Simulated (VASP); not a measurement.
The system is VSe.

```
V Se
1.0
     3.31951    0.00000    0.00000
     0.00000    3.31951    0.00000
     0.00000    0.00000    3.31951
V Se
1 1
Direct
  0.00000 0.00000 0.00000
  0.50000 0.50000 0.50000
```

The cell comes from a database or a generator and needn't be the stable form of this composition.

Base run:

| Quantity | Value |
| --- | --- |
| Program | VASP 6.6.1 |
| Functional | PBE |
| Potentials or basis | VASP PAW PBE potentials, release 64 (V_sv, Se) |
| Cutoff | 520 eV |
| k mesh | 6 × 6 × 6 |
| Occupations | gaussian, width 0.05 eV |
| Spin | collinear spin, random start |
| Starting moments | [2.37, 0.0] μB |
| Hubbard terms | V d U = 2 eV |

Its results: band gap on the k mesh none (metal or under the smearing width); pressure -2.6 GPa.

Task: The run is repeated on the same cell with these changes: spin from collinear spin, random start to no spin polarisation; further incar settings from ALGO = Normal; EDIFF = 1e-07; NBANDS = 20 to ALGO = Normal; EDIFF = 1e-06. What comes out?

Result: Band gap on the k mesh none (metal or under the smearing width); pressure -14.8 GPa.

Caveats: U without spin polarisation on a metal has little footing (some runs).

Run times: of two timed runs behind this (PBE+U single point; inputs of 2 atoms), the shorter took 17 s of wall time and the longer 64 s, on one MPI rank of Intel Xeon Platinum 8259CL (Skylake/Cascade Lake). Launch command: `mpirun -np 1 vasp_std > vasp.out`. The hosts were shared, so the times are rough.
